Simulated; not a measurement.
The calculation used an electronic-structure code, DFT PBE, scalar-relativistic, plane waves, PAW, and for the lanthanide a 4f-in-core norm-conserving potential. Settings: cutoff 690 eV, Γ-centred meshes spaced at most about 0.3 Å⁻¹, and about 0.25 Å⁻¹ or finer for metals (2π included), Gaussian smearing. No spin polarisation.

Each guess is relaxed in cell and atoms at zero pressure, on a coarse mesh first where it starts far from rest and then on a converged one. The steps can't lower the symmetry of the start, but it can rise. Energies are static (0 K, no zero-point motion).

Two unrelaxed guesses for Ho3F2:

Guess 1.

Space group P-3m1 (No. 164). a = 4.403 Å, b = 4.403 Å, c = 5.316 Å, α = 90.00°, β = 90.00°, γ = 120.00°
```
atom  site  symmetry       x       y       z
  Ho    1a      -3m. 0.0000  0.0000  0.0000
  Ho    2d       3m. 0.3333  0.6667  0.6250
   F    2d       3m. 0.3333  0.6667  0.1380
```

Guess 2.

Space group P-4m2 (No. 115). a = 3.526 Å, b = 3.526 Å, c = 7.207 Å, α = 90.00°, β = 90.00°, γ = 90.00°
```csv
atom,site,symmetry,x,y,z
Ho,2g,2mm.,0.0000,0.5000,0.3653
Ho,1b,-4m2,0.5000,0.5000,0.0000
F,2g,2mm.,0.5000,0.0000,0.2622
```

Task: Where do they end, and which end is lower?

Result: Guess 1 ends lower, by 0.45 eV/atom. Guess 1: P-3m1 at 17.8 Å³/atom → P-3m1 at 22.6 Å³/atom; Guess 2: P-4m2 at 17.9 Å³/atom → P-4m2 at 21.4 Å³/atom. Counting F atoms around Ho (those within 1.25 times the shortest such distance or 1.15 times the sum of covalent radii, 1.27 where that leaves under three; the shortest distance is added where it exceeds 1.18 times the sum of covalent radii; a slash parts the counts of unlike sites), the end of guess 1 has Ho 1/6 and the end of guess 2 has Ho 4/4 from 3.2 Å. End of guess 1. Conventional cell: a = 3.796 Å, c = 9.058 Å. Ho on a site of symmetry -3m has 6 F at 2.28 Å; Ho on a site of symmetry 3m is surrounded by 1 F at 2.46 Å; F is surrounded by 3 Ho at 2.28 Å, 1 Ho at 2.46 Å and 3 F at 2.54 Å. End of guess 2. Conventional cell: a = 3.343 Å, c = 9.589 Å. Ho on a site of symmetry 2mm is surrounded by 4 F at 2.45 Å, 4 Ho at 3.34 Å, 1 F at 3.41 Å and 6 Ho at 3.63–3.80 Å; around Ho on a site of symmetry -4m2 lie 4 F at 3.23 Å, 4 Ho at 3.34 Å and 4 Ho at 3.80 Å; around F lie 4 Ho at 2.45 Å, 2 Ho at 3.23 Å, 4 F at 3.34 Å and 1 Ho at 3.41 Å.

Ends held by symmetry can be saddle points. In P-3m1, P-4m2 an odd number of valence electrons (the lanthanide is held trivalent, its 4f shell in the core) allows no gap without spin; another valence of the lanthanide, a larger cell or a magnetic state could open one.

The lanthanide is trivalent by construction, without f bands, f moments or other valences.
